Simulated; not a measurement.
LiAlCl4: stable or not

The structure comes from a generated guess, relaxed at this level; another structure or a mixture of phases may lie lower.

Theory: DFT PBE, scalar-relativistic, plane waves, PAW. Plane waves to 420 eV, a 4×4×4 mesh through Γ for the 6-atom cell and 0.02 eV Gaussian smearing; no spin polarisation.

```yaml
crystal:
  lattice:
    - [0.00000, 5.25730, 5.25730]
    - [5.25730, 0.00000, 5.25730]
    - [5.25730, 5.25730, 0.00000]
  atoms:
    - { symbol: Li, position: [0.00000, 0.00000, 0.00000] }
    - { symbol: Al, position: [0.75000, 0.75000, 0.75000] }
    - { symbol: Cl, position: [0.86831, 0.39506, 0.86831] }
    - { symbol: Cl, position: [0.86831, 0.86831, 0.86831] }
    - { symbol: Cl, position: [0.39506, 0.86831, 0.86831] }
    - { symbol: Cl, position: [0.86831, 0.86831, 0.39506] }
```

Energies over the elements count from the elements' standard structures at the same level (Cl₂ as a molecule), with no fitted energy shifts.

Q: These tests were run: energy against the elements; phonons at Γ. What do they show?

A:

```tsv
test	result
energy against the elements	−1.635 eV/atom
phonons at Γ	imaginary modes down to 48i cm⁻¹
```

It fails one test: phonons at Γ. So it isn't even a local minimum.

The run for the phonons used a 4×4×4 k mesh.

Wall time of the runs, where recorded: PBE single point (6 atoms), 3 s; PBE cell relaxation (2 runs, 6 atoms), 22 to 29 s each; PBE phonon run, 2.1 min. They ran on one thread of Arm Neoverse V1. The times give a sense of scale, and aren't a controlled comparison. The hosts were shared, so the times are rough. The program was a development build.
